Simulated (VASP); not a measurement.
Crystal: SnF3.

```xyz
4
Lattice="0.0000 3.2971 3.2971 3.2971 0.0000 3.2971 3.2971 3.2971 0.0000" Properties=species:S:1:pos:R:3 pbc="T T T"
Sn    0.0000    0.0000    0.0000
F     3.2971    3.2971    3.2971
F     1.6485    1.6485    1.6485
F     4.9456    4.9456    4.9456
```

The cell was built by a generator and needn't be a form met in nature.

```yaml
Program: VASP 6.6.1
Task: relaxation of cell and atoms
Functional: PBE
Potentials_or_basis: VASP PAW PBE potentials, release 64 (Sn_d, F)
Cutoff: 520 eV
k_mesh: 6 × 6 × 6
Occupations: gaussian, width 0.15 eV
Spin: no spin polarisation
```

At the start: pressure -13.6 GPa; volume 17.92 Å³/atom.

How do energy, volume and symmetry change on relaxing?

Over 5 steps the energy falls by 453.5 meV/atom and the volume is 11.39 Å³/atom (-36.4 %); space group Fm-3m (No. 225, to 0.05 Å).

Step by step:
```
step  energy change (eV)  largest force (eV/Å)  pressure (GPa)  volume (Å³)
   1              0.0000                0.0000          -13.57        71.68
   2             -1.2078                0.0000          -12.80        57.06
   3             -1.7472                0.0000            8.05        42.60
   4             -1.7983                0.0000           -3.24        46.92
   5             -1.8142                0.0000           -0.26        45.56
```

Final structure:
```cif
data_structure
_symmetry_space_group_name_H-M 'P 1'
_symmetry_Int_Tables_number 1
_cell_length_a 4.0090
_cell_length_b 4.0090
_cell_length_c 4.0090
_cell_angle_alpha 60.000
_cell_angle_beta 60.000
_cell_angle_gamma 60.000
_cell_volume 45.56
loop_
_atom_site_label
_atom_site_type_symbol
_atom_site_fract_x
_atom_site_fract_y
_atom_site_fract_z
_atom_site_occupancy
Sn1 Sn 0.00000 0.00000 0.00000 1
F1 F 0.50000 0.50000 0.50000 1
F2 F 0.25000 0.25000 0.25000 1
F3 F 0.75000 0.75000 0.75000 1
```

Caveat: the volume moved by over 15 % at a fixed basis, so the end points are rough; an odd number of electrons without spin polarisation forces a metal; a magnetic or distorted state may lie lower.

Timing: the PBE cell relaxation behind this (4 atoms in its input) needed 32 s (wall time) on one MPI rank of Intel Xeon 6975P-C (Granite Rapids). The command was `mpirun -np 1 vasp_std > vasp.out`. The host was shared with other jobs, which can slow a run.
